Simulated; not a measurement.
The calculation used an electronic-structure code, DFT PBE, scalar-relativistic, plane waves, PAW. All cells share a 420 eV cutoff and Γ-centred k meshes spaced at most about 0.3 Å⁻¹ (about 0.25 or finer for metals, 2π included). No spin polarisation.

Temperature and zero-point effects are left out.

Task: Order these relaxed structures of LuBeSi4 by energy, lowest first, with the energy over the lowest of them.
A.

```
CELL_PARAMETERS angstrom
0.00000 3.57653 3.57653
3.57653 0.00000 3.57653
3.57653 3.57653 0.00000
ATOMIC_POSITIONS crystal
Lu 0.00000 0.00000 0.00000
Be 0.25000 0.25000 0.25000
Si 0.62394 0.62394 0.12818
Si 0.62394 0.12818 0.62394
Si 0.12818 0.62394 0.62394
Si 0.62394 0.62394 0.62394
```

B.

```
CELL_PARAMETERS angstrom
0.00000 4.04677 4.04677
4.04677 0.00000 4.04677
4.04677 4.04677 0.00000
ATOMIC_POSITIONS crystal
Lu 0.25000 0.25000 0.25000
Be 0.00000 0.00000 0.00000
Si 0.44181 0.85273 0.85273
Si 0.85273 0.44181 0.85273
Si 0.85273 0.85273 0.44181
Si 0.85273 0.85273 0.85273
```

Result: A (0 meV/atom), B (270 meV/atom). Forms: A F-43m; B F-43m. Counting Si atoms around Be and Lu (those within 1.25 times the shortest such distance or 1.15 times the sum of covalent radii; the shortest distance is added where it is long for a bond): A has Lu 12, Be 12 from 3.0 Å; B has Lu 12, Be 4. A holds Si–Si bonds in all directions (shortest 2.51 Å); B holds Si–Si units of three or more atoms (shortest 2.35 Å). Both come from invented guesses. The lowest form computed isn't among them: it has space group P4/mmm (No. 123), 16.4 Å³/atom and lies 165 meV/atom below the best shown. Even the lowest of the cells shown lies +0.12 eV/atom against the elements.

Cells relaxed within their symmetry can be saddle points. Some structure types and database cells were kept out of the candidates from the start, so a known form may be missing.
